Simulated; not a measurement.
**Zone-centre phonons of RbCl at 2.1 GPa: input and output**

Method: DFT LDA, scalar-relativistic, plane waves, PAW.

Launched with:
```bash
dft run input.yaml --threads 1 --pin off --max-ram 1228MiB --backend cpu --events-out ev --progress --plain --runs-dir out
```

Input (bare energies are in eV):
```yaml
crystal:
  lattice:
    - [0.0, 3.4164, 3.4164]
    - [3.4164, 0.0, 3.4164]
    - [3.4164, 3.4164, 0.0]
  atoms:
    - { symbol: Rb, position: [0.0, 0.0, 0.0] }
    - { symbol: Cl, position: [0.25, 0.25, 0.25] }
basis:
  ecutwfc: 420
kpoints:
  mp_grid: { grid: [6, 6, 6] }
hamiltonian:
  xc: lda
scf:
  occupations: { method: fixed }
output:
  eigenvalues: true
phonons:
  method: dfpt
  dielectric: true
  rigid_motions: translations
  eigenvectors: true
```

Results section of the output:
```
--- Phonons (Γ-DFPT): 2 representative perturbations + reference, on 46 of 216 k-points (Σ response iterations 6) ---
  k mesh reduced under 4 symmetry operations, with k and −k counted as one. Each operation leaves every solved perturbation unchanged. A smaller set is not considered because the run solves the response ...
  ASR residual: 8.849e-4 → 0.000e0 eV/Å²; symmetrization residual: 2.157e-6 eV/Å²
  ASR residual per site (eV/Å²): 8.85e-4 3.78e-4
  Γ frequencies (cm⁻¹): 0.00 0.00 0.00 178.06 178.06 178.06
  ε∞ (high-frequency dielectric tensor):
        2.159825    -0.000000     0.000000
       -0.000000     2.159825    -0.000000
        0.000000    -0.000000     2.159825
  ε⁰ (static dielectric tensor: ions relaxed, cell fixed):
        3.021081     0.000000    -0.000000
       -0.000000     3.021081     0.000000
       -0.000000     0.000000     3.021081
  ε⁰ − ε∞ (ionic part):
        0.861256     0.000000    -0.000000
        0.000000     0.861256     0.000000
       -0.000000     0.000000     0.861256
  softest optical mode at Γ: 178.06 cm⁻¹; the repairs (sum rule, projections) moved no ω² at Γ by more than (1.73 cm⁻¹)²
  Born effective charges Z* (e; rows j = field, columns β = displacement):
    site 0:
         1.05304    0.00000   -0.00000
         0.00000    1.05304   -0.00000
        -0.00000   -0.00000    1.05304
    site 1:
        -1.05304   -0.00000    0.00000
        -0.00000   -1.05304    0.00000
         0.00000    0.00000   -1.05304
  Z* charge neutrality: 1.618e-5 e pre-enforcement
  k-mesh period / interband length: 29.0 Å / 1.08 Å = 26.91 at k = (0.0000, 0.0000, 0.0000), direct gap 4.802 eV — 14 or more, which is no proof of convergence
  optical modes at Γ without the LO–TO term, one row a degenerate level:
      ω (cm⁻¹) modes IR ((D/Å)²/amu)
        178.06      3             3.0630
  optical modes at Γ + LO–TO along q̂ = [1.0000, 0.0000, 0.0000]:
      ω (cm⁻¹) modes IR ((D/Å)²/amu)
        178.06      2             2.0420
        210.59      1             1.0210
  optical modes at Γ + LO–TO along q̂ = [0.0000, 1.0000, 0.0000]:
      ω (cm⁻¹) modes IR ((D/Å)²/amu)
        178.06      2             2.0420
        210.59      1             1.0210
  optical modes at Γ + LO–TO along q̂ = [0.0000, 0.0000, 1.0000]:
      ω (cm⁻¹) modes IR ((D/Å)²/amu)
        178.06      2             2.0420
        210.59      1             1.0210
```

Time: 42 s on 1 thread of Arm Neoverse N1, with other jobs on the host, peak memory 0.47 GiB.

The cell is the ideal cubic zincblende prototype; this isn't the usual structure of the compound.